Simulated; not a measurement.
This BiCl3 structure is the end of a relaxation. The cell was found from a structure generator's guess, not taken from experiment.

All numbers below come from DFT PBE, scalar-relativistic, plane waves, PAW. Cutoff 420 eV, Γ-centred mesh, Gaussian smearing, no spin polarisation.

```cif
data_structure
_symmetry_space_group_name_H-M 'P 1'
_symmetry_Int_Tables_number 1
_cell_length_a 4.9915
_cell_length_b 4.9915
_cell_length_c 4.9915
_cell_angle_alpha 60.000
_cell_angle_beta 60.000
_cell_angle_gamma 60.000
_cell_volume 87.94
loop_
_atom_site_label
_atom_site_type_symbol
_atom_site_fract_x
_atom_site_fract_y
_atom_site_fract_z
_atom_site_occupancy
Bi1 Bi 0.00000 0.00000 0.00000 1
Cl1 Cl 0.50000 0.50000 0.50000 1
Cl2 Cl 0.25000 0.25000 0.25000 1
Cl3 Cl 0.75000 0.75000 0.75000 1
```

The zero of energy is the elements' standard structures at the same level (Cl₂ as a molecule); no fitted shifts are applied.

(1) Find its symmetry and describe it.

(2) What is its formation energy per atom?

(3) Is it a metal?

## Answers

(1) Fm-3m (No. 225), the BiF3 (D0_3) type. Conventional cell: a = 7.059 Å. Bi is surrounded by 8 Cl at 3.06 Å and 6 Cl at 3.53 Å; around Cl on a site of symmetry m-3m lie 8 Cl at 3.06 Å and 6 Bi at 3.53 Å (long contacts); Cl on a site of symmetry -43m has 4 Bi at 3.06 Å, 4 Cl at 3.06 Å and 6 Cl at 3.53 Å.

(2) −0.513 eV/atom. It lies below the elements, which doesn't yet make it stable against other compounds or structures.

(3) No, the gap on the 8×8×8 mesh is 1.01 eV.

The last run used an 8×8×8 mesh for its 4-atom cell and Gaussian smearing of 0.02 eV. Spin–orbit coupling, which can matter for Bi, is left out. Kohn–Sham gaps at this level usually fall short of measured ones. The missing spin–orbit coupling can work the other way here. Symmetry constrained the relaxation, so the result can be a saddle point.

Wall time of the runs with 4 atoms in the input, where recorded: PBE single point, 1.4 s; PBE cell relaxation (2 runs), 5.1 to 13 s each. They ran on one thread of Arm Neoverse V2. Launch command: `dft run input.yaml --threads 1 --pin off --max-ram 2048MiB --backend cpu --events-out ev --progress --plain --runs-dir out`. Each time covers all that its run computed. The hosts were shared, and the program was a development build.
